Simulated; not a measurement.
The calculation used an electronic-structure code, DFT PBE, scalar-relativistic, plane waves, PAW. Settings: cutoff 420 eV, Γ-centred meshes spaced at most about 0.3 Å⁻¹, and about 0.25 Å⁻¹ or finer for metals (2π included), Gaussian smearing. No spin polarisation.

These are static total energies at zero pressure.

Two forms of Sc₂Si₂Se were relaxed alike.

A.

Space group R-3m:H (No. 166). a = 3.930 Å, b = 3.930 Å, c = 21.072 Å, α = 90.00°, β = 90.00°, γ = 120.00°
```csv
atom,site,symmetry,x,y,z
Sc,6c,3m,0.3333,0.6667,0.0827
Si,6c,3m,0.0000,0.0000,0.1734
Se,3a,-3m,0.0000,0.0000,0.0000
```

B.

Space group I4/mmm (No. 139). a = 3.543 Å, b = 3.543 Å, c = 14.843 Å, α = 90.00°, β = 90.00°, γ = 90.00°
```tsv
atom	site	symmetry	x	y	z
Sc	4e	4mm	0.0000	0.0000	0.3932
Si	4d	-4m2	0.0000	0.5000	0.2500
Se	2a	4/mmm	0.0000	0.0000	0.0000
```

Question: Which form is favoured at zero pressure, and by what margin per atom?

Answer: A is lower, by 60 meV/atom. A has space group R-3m (No. 166), 18.8 Å³/atom and no gap on its mesh; B has space group I4/mmm (No. 139), 18.6 Å³/atom and no gap. Counting Se or Si atoms around Sc (for each partner element, those within 1.25 times its shortest distance or 1.15 times the sum of covalent radii, where it is the nearest in units of that sum or under 1.3), A has Sc 9 and B has Sc 8. A and B both hold Si–Si nets. In A, Sc has 3 Si at 2.79 Å, 3 Se at 2.86 Å and 3 Si at 2.97 Å; around Si lie 3 Si at 2.29 Å, 3 Sc at 2.79 Å and 3 Sc at 2.97 Å; Se is surrounded by 6 Sc at 2.86 Å. In B, around Sc lie 4 Si at 2.77 Å, 4 Se at 2.96 Å, 1 Sc at 3.17 Å and 4 Sc at 3.54 Å; Si has 4 Si at 2.51 Å and 4 Sc at 2.77 Å; Se has 8 Sc at 2.96 Å. Both come from invented guesses. The lowest form computed isn't among them: it has space group P-3m1 (No. 164), 19.2 Å³/atom and lies 70 meV/atom below the best shown.

Cells relaxed within their symmetry can be saddle points. Some structure types and database cells were kept out of the candidates from the start, so a known form may be missing.
